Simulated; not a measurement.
Free-standing sheet of SnO$_{2}$ (a trial structure of the 1T type), relaxed with PBE+D3(BJ):

```
CELL_PARAMETERS angstrom
3.21543 0.00000 0.00000
-1.60772 2.78465 0.00000
0.00000 0.00000 32.00000
ATOMIC_POSITIONS crystal
Sn 0.00000 0.00000 0.50000
O 0.33333 0.66667 0.53174
O 0.66667 0.33333 0.46826
```

The first numbers come from DFT PBE+D3(BJ), scalar-relativistic, plane waves, PAW. Settings: cutoff 420 eV, Γ-centred mesh 12×12×1 on the computed 3-atom cell, Gaussian smearing of 0.02 eV; no spin polarisation. The sheet is isolated along c (Coulomb cut-off).

- Band gap on the sampled k points: 2.68 eV
- Least direct gap: 3.22 eV
- Ionisation potential from the Kohn-Sham band edge: 8.35 eV
- Electron affinity from the Kohn-Sham band edge: 5.67 eV

(1) What does PBE+D3(BJ) with spin-orbit coupling give at the same atoms (12×12×1 mesh, 420 eV)?

(2) What does r2SCAN give at the same atoms (12×12×1 mesh, 500 eV)?

Answers

(1) Band gap on the sampled k points 2.68 eV; least direct gap 3.23 eV; ionisation potential from the Kohn-Sham band edge 8.35 eV; electron affinity from the Kohn-Sham band edge 5.67 eV.

(2) Band gap on the sampled k points 3.22 eV; least direct gap 3.77 eV; ionisation potential from the Kohn-Sham band edge 8.78 eV; electron affinity from the Kohn-Sham band edge 5.56 eV.

Cost: 3 runs of about 5.5 core-minutes in all, on Arm Neoverse V1, Intel Xeon Processor @ 2.50GHz (Skylake/Cascade Lake) (shared hosts).